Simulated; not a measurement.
Co started on a Ba site in cubic perovskite BaTiO3, 40 atoms, charge −1

All numbers come from an electronic-structure code (PAW, plane waves, no spin–orbit coupling) at the single k point (¼, ¼, ¼) without its symmetry partners. The atoms were relaxed with PBEsol in a fixed cell; other functionals are single points on those atoms unless said otherwise. The valence top and gap of the host come from its small cell on a dense mesh, with the band extrema sought between the mesh points, lined up by the mean potential, PBEsol gap 1.81 eV, r²SCAN gap 2.22 eV. The charge correction uses an assumed dielectric constant of 300.

Relaxed structure:

```
Ba Co Ti O
1.0
     7.94042    0.00000    0.00000
     0.00000    7.94042    0.00000
     0.00000    0.00000    7.94042
Ba Co Ti O
7 1 8 24
Direct
  0.00244 0.00340 0.00285
  0.00047 0.00138 0.49782
  0.00044 0.49823 0.00085
  0.00351 0.49933 0.49887
  0.49732 0.00134 0.00088
  0.49841 0.00439 0.49885
  0.49840 0.49930 0.00392
  0.57743 0.57786 0.57827
  0.25889 0.25977 0.25935
  0.25877 0.25970 0.75130
  0.25890 0.75172 0.25929
  0.25117 0.75308 0.75269
  0.75088 0.25981 0.25924
  0.75217 0.25206 0.75268
  0.75227 0.75314 0.25161
  0.75590 0.75682 0.75635
  0.24483 0.24582 0.99090
  0.24080 0.24170 0.49288
  0.24576 0.74488 0.99141
  0.24374 0.74753 0.49351
  0.74394 0.24668 0.99147
  0.74644 0.24496 0.49356
  0.74440 0.74558 0.99449
  0.74244 0.74340 0.49354
  0.99043 0.24583 0.24540
  0.99098 0.24678 0.74440
  0.99088 0.74482 0.24638
  0.99404 0.74551 0.74481
  0.49236 0.24166 0.24116
  0.49307 0.24486 0.74702
  0.49300 0.74754 0.24403
  0.49306 0.74363 0.74324
  0.24477 0.99140 0.24532
  0.24598 0.99192 0.74445
  0.24081 0.49333 0.24128
  0.24367 0.49401 0.74704
  0.74394 0.99186 0.24653
  0.74433 0.99505 0.74478
  0.74653 0.49399 0.24399
  0.74298 0.49405 0.74360
```

Chemical potentials μ are those of reference phases of the elements at zero temperature by the same functional (the usual solids, diamond for C, grey Sn, and the molecules H2, N2, O2, F2, Cl2, Br2 and S8).

| functional | E(defect) − E(host) − Σ nμ + q·E_VBM (eV) | monopole (eV) | alignment (eV) | formation energy at E_F = VBM (eV) | moment (μB) | wall time, shared host |
| --- | --- | --- | --- | --- | --- | --- |
| PBEsol | 8.43 | 0.01 | 0.41 | 8.85 | 2.0 | 34 s on NVIDIA H100 (relaxation) |
| r²SCAN | 8.19 | 0.01 | 0.42 | 8.62 | 2.0 | 100 s on 2 threads of EPYC 7R13 |

(1) How does the monopole term follow by hand for this cubic cell?

r²SCAN one-electron levels near the gap (the ten most localised at most), from the host's valence top, not corrected for the charge's images:

```tsv
level (eV)	spin	filling	atoms sharing it	element of the atom with most weight
-0.26	up	1.00	15.1	spread
-0.26	up	1.00	15.1	spread
0.51	up	1.00	1.6	Co
0.92	up	1.00	1.9	Co
0.93	up	1.00	1.9	Co
1.08	up	1.00	1.7	Co
1.08	up	1.00	1.7	Co
1.76	down	1.00	2.0	Co
2.10	down	1.00	1.4	Co
2.10	down	1.00	1.4	Co
```

The charge may sit partly in a band of the host, at the cell's one k point and not at the band edge; then the formation energy is too high and the charge correction doesn't apply as it stands.

All elements are taken at their own reference at once; growth conditions shift these energies, within the limits that competing phases set.

The ideal cubic host may itself distort, and that gain is in these energies.

One k point and a cell of this size can leave errors of several tenths of an eV in such numbers.

Results:

(1) q²·α·e²/(4πε₀)/(2εL) with the Madelung constant α = 2.837 and e²/4πε₀ = 14.40 eV·Å: 1 × 2.837 × 14.40 / (2 × 300 × 7.940) = 0.01 eV.
